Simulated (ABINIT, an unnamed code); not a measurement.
This is a calculation of TiSe for ABINIT 10.8.3 (patched build). The cell comes from a database or a generator and needn't be the stable form of this composition.

File run.abi:

```
# Pseudopotentials
pp_dirpath "./"
pseudos "Ti.GGA_PBE-JTH.xml, Se.GGA_PBE-JTH.xml"

# Structure
structure "poscar:POSCAR"
natom 2

# Plane-wave basis
ecut 15.0
pawecutdg 30.0
pawxcdev 0

# k points
kptopt 1
ngkpt 8 8 8
nshiftk 1
shiftk 0.0 0.0 0.0

# Exchange and correlation
ixc 11

# Bands and occupations
nband 13
occopt 3
tsmear 0.05 eV

# SCF cycle
nstep 100
tolvrs 1.0e-9

# Output
iomode 3
prtwf 0
prtden 0
prteig 0
prtebands 0
enunit 2
```

Contents of POSCAR:

```
TiSe
1.0
    3.4034008100      0.0000000000      0.0000000000
    0.0000000000      3.4034008100      0.0000000000
    0.0000000000      0.0000000000      3.4034008100
Ti Se
1 1
Direct
    0.0000000000      0.0000000000      0.0000000000  Ti
    0.5000000000      0.5000000000      0.5000000000  Se
```

Potentials or basis: JTH PAW PBE v2.0.

Launch:

```console
$ abinit run.abi > log 2>&1
```

What does the same run look like in the unnamed code? Potentials or basis there: unnamed-code PAW (earlier soft set), cutoff 420 eV.

As run (cutoffs and basis follow the program's own potentials, and thresholds, step limits or extra output files can differ):

Contents of input.yaml:

```yaml
crystal:
  lattice:
    - [3.40340081, 0.0, 0.0]
    - [0.0, 3.40340081, 0.0]
    - [0.0, 0.0, 3.40340081]
  atoms:
    - { symbol: Ti, position: [0.0, 0.0, 0.0] }
    - { symbol: Se, position: [0.5, 0.5, 0.5] }
hamiltonian:
  xc: pbe
  pseudopotentials: { kind: paw, paw: { folder: soft_1 } }
kpoints:
  mp_grid: { grid: [8, 8, 8] }
scf:
  occupations: { method: fermi_dirac, width: 0.05 }
output:
  forces: true
  stress: true
  eigenvalues: true
```

Potentials or basis: unnamed-code PAW soft_1.

The run is started by

```bash
$ dft run input.yaml --threads 1 --pin off --max-ram 3584MiB --backend cpu --events-out ev --progress --plain --runs-dir out
```

Both were run:

|  | ABINIT | unnamed code |
| --- | --- | --- |
| Pressure | -14.1 GPa | -14.2 GPa |

The unnamed code's pressure holds a Pulay term of +0.02 GPa for its cutoff of 420 eV, which the other run lacks.

The potentials hold 18 and 28 valence electrons a cell.

Where the unnamed code's input types no cutoff or centring, it takes its own default and a Γ-centred mesh.

The cell lies far from this level's equilibrium.

Pressure is positive in compression.

Wall times with 2 atoms in the input: PBE single point in the unnamed code, 1.3 s on one thread of Intel Xeon at 2.3 GHz. Time covers all that its run computed. The hosts were shared, and the unnamed code was a development build.
